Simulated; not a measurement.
# Sr₃ScB₃O₉ at a changed volume — ⁴⁵Sc NMR of the central transition

Cell: an entry of the Crystallography Open Database (COD), relaxed with PBE at fixed cell and then changed (volume scaled by 1.06, ions relaxed).

```cif
data_Sr3ScB3O9
_symmetry_space_group_name_H-M 'R-3:H'
_symmetry_Int_Tables_number 148
_cell_length_a 12.3730
_cell_length_b 12.3730
_cell_length_c 9.3641
_cell_angle_alpha 90.000
_cell_angle_beta 90.000
_cell_angle_gamma 120.000
loop_
_atom_site_label
_atom_site_type_symbol
_atom_site_symmetry_multiplicity
_atom_site_Wyckoff_symbol
_atom_site_fract_x
_atom_site_fract_y
_atom_site_fract_z
Sr Sr 18 f 0.7073 0.7998 0.6440
Sc7 Sc 3 b 0.0000 0.0000 0.5000
Sc8 Sc 3 a 0.0000 0.0000 0.0000
B B 18 f 0.1920 0.1410 0.7648
O15 O 18 f 0.4917 0.7117 0.5302
O21 O 18 f 0.6610 0.5922 0.5289
O27 O 18 f 0.0520 0.1626 0.3795
```

One atom of each set is listed; the run and its k-mesh use a cell of 32 atoms with edges of 7.80, 7.80, 7.80 Å.

Level of theory: DFT, PBE, plane waves and PAW, scalar-relativistic, 420 eV cutoff, Γ-centred 3×3×3 k-points, Fermi–Dirac smearing 0.02 eV.

⁴⁵Sc has I = 7/2 and Q = -220.0 mb (Pyykkö 2018); at 11.7 T its Larmor frequency is ν₀ = 121.2 MHz. Only the quadrupole interaction is simulated: positions count from each site's isotropic chemical shift, and J coupling is left out, as are shift anisotropy and dipolar coupling, which fast spinning averages.

The Sc sites: Sc7 (1 atom; 6 O at 2.11 Å); Sc8 (1 atom; 6 O at 2.17 Å).

Fitted components of the simulated spectrum:

```tsv
component	|C_Q| (MHz)	η
A	3.68	0.00
B	4.33	0.00
```

(1) Which site most likely gives which component?

Answers

(1) By the calculation, A is Sc7, B is Sc8. An axis of threefold or higher order runs through Sc7 and Sc8, so V_zz lies along it and η is zero. Like point charges on the first shell alone (each adding as 1/d³) would put Sc7 above Sc8: the covalent part of each bond and the atoms beyond the first shell count as well.

Time and hardware: the run behind this (32 atoms in its input) needed 48 s on 4 threads of Arm Neoverse V1. Launch command: `dft run input.yaml --threads 4 --pin off --max-ram 8192MiB --backend cpu --events-out ev --progress --plain --runs-dir out`. The host was shared, and the program was a development build.
